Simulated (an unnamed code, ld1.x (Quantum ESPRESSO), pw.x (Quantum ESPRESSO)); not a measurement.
# From atom to crystal: PAW potential for cobalt

* Element: cobalt (Co)
* Generator: ld1.x (Quantum ESPRESSO) 7.5
* Type: PAW
* Functional: PBEsol
* Relativity: scalar-relativistic
* Frozen core: [Ar]
* Valence charge: 9
* Reference configuration: 3d8 4s1 4p0
* Partial waves: 4s (bound): rcut 1.45, rcutus 2.00 bohr; 4s channel at 1.1 Ry: rcut 1.45, rcutus 2.00 bohr; 4p (bound, empty): rcut 1.95, rcutus 2.50 bohr; 4p channel at 0.25 Ry: rcut 1.95, rcutus 2.50 bohr; 3d (bound): rcut 1.25, rcutus 1.75 bohr; 3d channel at 1.65 Ry: rcut 1.25, rcutus 1.75 bohr
* Local potential: all-electron potential smoothed inside 2.15 bohr (lloc = -1)
* Core correction: none
* Augmentation charge: PSQ, inside the norm-conserving radii

Crystal test: fcc Co in pw.x 7.5, no spin, 16³ k-points, Fermi–Dirac smearing 0.01 Ry, cutoffs 70/560 Ry. The reference is all-electron LAPW (unnamed code) with the same functional, mesh and smearing; V0 and B0 come from Birch–Murnaghan fits to the pressures at five volumes. Errors are pseudo minus all-electron; Δ is the rms difference of the E(V) curves that follow from these fits, minima aligned, over ±6 % about the mean V0. Mesh and smearing are coarse, so the numbers serve the comparison and aren't converged zero-temperature values; the lattice is a test structure that the element need not adopt. Spin polarisation and strong correlation are left out, which matters for this element.

```tsv
V (Å³/atom)	P all-electron (GPa)	P pseudo (GPa)
9.445	15.85	20.73
9.693	7.14	11.56
9.942	-0.40	3.61
10.191	-6.93	-3.26
10.439	-12.57	-9.21
```

All-electron: a0 = 3.412 Å (V0 = 9.93 Å³/atom), B0 = 282.2 GPa.

Pseudopotential: mean pressure error (GPa): +4.07; a0 (Å): 3.428; a0 error (%): +0.47; B0 error (%): -1.5; Δ (meV/atom): 8.6. The largest radius (2.50 bohr) exceeds half the bond length (2.28 bohr), so the spheres overlap, which is one possible source of error among others. Atomic configuration tests: 1 of 7 tests not solved or not reliable.

Problem. At the middle volume, how do free energy and pressure move when the wave cutoff is lowered (ecutrho held at 560 Ry)?

Solution.

```json
{"cutoff (Ry)": "32", "shift of F (meV/atom)": "+340.5", "shift of P (GPa)": "-12.68"}
{"cutoff (Ry)": "42", "shift of F (meV/atom)": "+118.7", "shift of P (GPa)": "-0.99"}
{"cutoff (Ry)": "56", "shift of F (meV/atom)": "+6.4", "shift of P (GPa)": "-0.87"}
```

Input at the middle volume:

```
&control
  calculation='scf', prefix='x', pseudo_dir='./', outdir='./tmp', tstress=.true., disk_io='none'
/
&system
  ibrav=0, nat=1, ntyp=1, ecutwfc=70, ecutrho=560, nbnd=12,
  occupations='smearing', smearing='fd', degauss=0.01
/
&electrons
  conv_thr=1e-09, mixing_beta=0.4, electron_maxstep=70
/
ATOMIC_SPECIES
Co 1.0 Co.UPF
CELL_PARAMETERS angstrom
  0.00000000 1.70666358 1.70666358
  1.70666358 0.00000000 1.70666358
  1.70666358 1.70666358 0.00000000
ATOMIC_POSITIONS crystal
Co 0.0000 0.0000 0.0000
K_POINTS automatic
16 16 16 0 0 0
```

```bash
pw.x < Co.scf.in > Co.scf.out
```

Lines of the output:

```
Message from routine setup:
     using ibrav=0 with symmetry is DISCOURAGED, use correct ibrav instead
     lattice parameter (alat)  =       4.5610  a.u.
     unit-cell volume          =      67.0919 (a.u.)^3
     number of electrons       =         9.00
     number of Kohn-Sham states=           12
     kinetic-energy cutoff     =      70.0000  Ry
     charge density cutoff     =     560.0000  Ry
     scf convergence threshold =      1.0E-09
     Exchange-correlation= SLA  PW   PSX  PSC
     number of k points=   145  Fermi-Dirac smearing, width (Ry)=  0.0100
     iteration #  1     ecut=    70.00 Ry     beta= 0.40
     total energy              =    -159.64179030 Ry
     estimated scf accuracy    <       0.47954436 Ry
     iteration #  2     ecut=    70.00 Ry     beta= 0.40
     total energy              =    -159.76077649 Ry
     estimated scf accuracy    <       0.08318572 Ry
     iteration #  3     ecut=    70.00 Ry     beta= 0.40
     total energy              =    -159.77947433 Ry
     estimated scf accuracy    <       0.00126944 Ry
     iteration #  4     ecut=    70.00 Ry     beta= 0.40
     c_bands:  1 eigenvalues not converged
     total energy              =    -159.78283268 Ry
     estimated scf accuracy    <       0.00246102 Ry
     iteration #  5     ecut=    70.00 Ry     beta= 0.40
     total energy              =    -159.77755116 Ry
     estimated scf accuracy    <       0.02236554 Ry
     iteration #  6     ecut=    70.00 Ry     beta= 0.40
     total energy              =    -159.78271344 Ry
     estimated scf accuracy    <       0.00984423 Ry
     iteration #  7     ecut=    70.00 Ry     beta= 0.40
     total energy              =    -159.78190527 Ry
     estimated scf accuracy    <       0.01253261 Ry
     iteration #  8     ecut=    70.00 Ry     beta= 0.40
     total energy              =    -159.77996204 Ry
     estimated scf accuracy    <       0.00721175 Ry
     [... 4 iterations left out ...]
     iteration # 13     ecut=    70.00 Ry     beta= 0.40
     total energy              =    -159.78104001 Ry
     estimated scf accuracy    <       0.00000591 Ry
     iteration # 14     ecut=    70.00 Ry     beta= 0.40
     total energy              =    -159.78104042 Ry
     estimated scf accuracy    <       0.00000093 Ry
     iteration # 15     ecut=    70.00 Ry     beta= 0.40
     total energy              =    -159.78104073 Ry
     estimated scf accuracy    <       0.00000357 Ry
     iteration # 16     ecut=    70.00 Ry     beta= 0.40
     total energy              =    -159.78103986 Ry
     estimated scf accuracy    <       0.00000561 Ry
     iteration # 17     ecut=    70.00 Ry     beta= 0.40
     total energy              =    -159.78104003 Ry
     estimated scf accuracy    <       0.00000036 Ry
     iteration # 18     ecut=    70.00 Ry     beta= 0.40
     total energy              =    -159.78104003 Ry
     estimated scf accuracy    <       0.00000027 Ry
     iteration # 19     ecut=    70.00 Ry     beta= 0.40
     total energy              =    -159.78104002 Ry
     estimated scf accuracy    <       0.00000011 Ry
     iteration # 20     ecut=    70.00 Ry     beta= 0.40
     the Fermi energy is    15.1701 ev
!    total energy              =    -159.78104003 Ry
     estimated scf accuracy    <          9.9E-11 Ry
     smearing contrib. (-TS)   =      -0.00963570 Ry
     The total energy is F=E-TS. E is the sum of the following terms:
     one-electron contribution =       1.84313005 Ry
     hartree contribution      =      12.61066625 Ry
     xc contribution           =     -10.77750817 Ry
     ewald contribution        =     -57.57507479 Ry
     one-center paw contrib.   =    -105.87261768 Ry
     convergence has been achieved in  20 iterations
          total   stress  (Ry/bohr**3)                   (kbar)     P=       36.12
     Message from routine punch:
     Nothing written, as per user request (disk_io='none')
```

The run at the middle volume (145 k-points, 20 iterations) took about 37 s on one core of a shared host (Neoverse-V1, 32 threads, 247 GiB, load 10).
